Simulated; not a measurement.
PC: a bulk modulus from differences

It was reached by relaxing an invented guess, and it needn't be the stable form of this composition.

These are results of DFT PBE, scalar-relativistic, plane waves, PAW, not measurements. Cutoff 420 eV, Γ-centred 12×12×4 mesh (4-atom cell), Gaussian smearing of 0.02 eV, no spin polarisation.

```
CELL_PARAMETERS angstrom
2.90391 0.00000 0.00000
-1.45195 2.51486 0.00000
0.00000 0.00000 8.19315
ATOMIC_POSITIONS crystal
P 0.66667 0.33333 0.80088
P 0.33333 0.66667 0.19912
C 0.00000 0.00000 0.09301
C 0.00000 0.00000 0.90699
```

The cell was set to several volumes, with shape and atoms relaxed at each where symmetry leaves them free. Pressure is positive in compression, and energies count from the lowest row.

| row | V (Å³/atom) | P (GPa) | ΔE (meV/atom) | gap on mesh (eV) |
| --- | --- | --- | --- | --- |
| 1 | 13.163 | 1.20 | 4.0 | 1.65 |
| 2 | 13.612 | ? | ? | ? |
| 3 | 14.061 | 0.30 | 0.6 | 1.78 |
| 4 | 14.510 | 0.14 | 0.1 | 1.81 |
| 5 | 14.958 | 0.01 | 0.0 | 1.84 |
| 6 | 15.407 | -0.06 | 0.0 | 1.86 |
| 7 | 15.856 | -0.07 | 0.1 | 1.87 |
| 8 | 16.454 | -0.09 | 0.2 | 1.88 |

Task: Find B = −V·ΔP/ΔV from rows 4 and 6 and from rows 1 and 3, and from the two its slope B′ and its value B0 at zero pressure.

Result: Rows 4 and 6 give −(14.510 + 15.407)/2 × (-0.06 − (0.14))/(15.407 − 14.510) = 3.3 GPa at a mean pressure of 0.04 GPa. Rows 1 and 3 give −(13.163 + 14.061)/2 × (0.30 − (1.20))/(14.061 − 13.163) = 13.6 GPa at a mean pressure of 0.75 GPa. So B′ = (13.6 − 3.3)/(0.75 − (0.04)) = 14.51 and B0 = 3.3 − 14.51 × (0.04) = 2.7 GPa. A third-order Birch–Murnaghan fit to all the energies gives B0 = 2.4 GPa and B′ = 28.1.

Task: Estimate the pressure and energy of row 2.

Result: From row 5, V0 = 14.958 × (1 + (0.01)/2.7) = 15.013 Å³/atom. Murnaghan's form P = (B0/B′)·[(V0/V)^B′ − 1] gives (2.7/14.51) × [(15.013/13.612)^14.51 − 1] = 0.58 GPa; the computed pressure is 0.61 GPa, so the estimate is off by -0.03 GPa. The work of compression from row 3, with the mean of the two pressures, gives ΔE = 0.6 + (0.58 + 0.30)/2 × (14.061 − 13.612)/160.2 × 1000 = 1.8 meV/atom (1 eV/Å³ = 160.2 GPa); the computed value is 1.7 meV/atom.

Task: Fit the gap against pressure through the other rows and estimate it at the computed pressure of row 2.

Result: Over the 7 rows the mean pressure is 0.2043 GPa and the mean gap is 1.813 eV. The sums of products of deviations are S_xx = 1.274 and S_xy = -0.2183, so the slope is -0.2183/1.274 = -0.1714 (r = -0.99, rms misfit 0.01 eV). At 0.61 GPa the line gives 1.813 + (-0.1714) × (0.61 − 0.2043) = 1.74 eV. The computed value is 1.72 eV, so the line is off by +0.02 eV, about as much as the largest miss among the fitted rows (0.02 eV).

Weakly bound directions are ill-defined at this level, which has no dispersion term. Kohn–Sham gaps at this level usually fall short of measured ones. All volumes keep the k mesh of the relaxed cell. A later test with randomly moved atoms came back to the same energy, though modes that don't fit the test's cell weren't probed.

Wall times with 4 atoms in the input, where recorded: PBE cell relaxation (2 runs), 3.5 to 4.5 s each; PBE fixed-volume relaxation (7 runs), 10 to 13 s each. They ran on one thread of Intel Xeon 6975P-C (Granite Rapids). Launch command: `dft run input.yaml --threads 1 --pin off --max-ram 2560MiB --backend cpu --events-out ev --progress --plain --runs-dir out`. This isn't a like-for-like benchmark. The hosts were shared, and the program was a development build.
